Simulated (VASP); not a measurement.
The system is BeF2.

```
Be F
1.0
     0.00000    3.09701    3.09701
     3.09701    0.00000    3.09701
     3.09701    3.09701    0.00000
Be F
2 4
Direct
  0.25000 0.25000 0.25000
  0.00000 0.00000 0.00000
  0.62500 0.62500 0.62500
  0.12500 0.62500 0.62500
  0.62500 0.12500 0.62500
  0.62500 0.62500 0.12500
```

The cell was built by a generator and needn't be a form met in nature.

The cell isn't the ideal one: species swapped into the LuNi2 type (Fd-3m, No. 227).

```yaml
Program: VASP 6.6.1
Task: relaxation of cell and atoms
Functional: PBE
Potentials_or_basis: VASP PAW PBE potentials, release 64 (Be, F)
Cutoff: 600 eV
k_mesh: 6 × 6 × 6
Occupations: gaussian, width 0.1 eV
Spin: no spin polarisation
```

At the start: pressure 3.7 GPa; volume 9.90 Å³/atom.

Task: Where does the relaxation end?

Result: Over 3 steps the energy falls by 4.6 meV/atom and the volume is 10.31 Å³/atom (+4.2 %); space group Fd-3m (No. 227, to 0.05 Å).

The path:
```tsv
step	energy change (eV)	largest force (eV/Å)	pressure (GPa)	volume (Å³)
1	0.0000	0.0000	3.74	59.41
2	-0.0269	0.0000	0.63	61.42
3	-0.0277	0.0000	-0.04	61.89
```

Final structure:
```yaml
crystal:
  lattice:
    - [0.00000, 3.13949, 3.13949]
    - [3.13949, 0.00000, 3.13949]
    - [3.13949, 3.13949, 0.00000]
  atoms:
    - { symbol: Be, position: [0.25000, 0.25000, 0.25000] }
    - { symbol: Be, position: [0.00000, 0.00000, 0.00000] }
    - { symbol: F, position: [0.62500, 0.62500, 0.62500] }
    - { symbol: F, position: [0.12500, 0.62500, 0.62500] }
    - { symbol: F, position: [0.62500, 0.12500, 0.62500] }
    - { symbol: F, position: [0.62500, 0.62500, 0.12500] }
```

Time and hardware: the PBE cell relaxation behind this (6 atoms in its input) took 40 s on one MPI rank of Intel Xeon Platinum 8488C (Sapphire Rapids). Command: `mpirun -np 1 vasp_std > vasp.out`. The host was shared, so the time is rough.
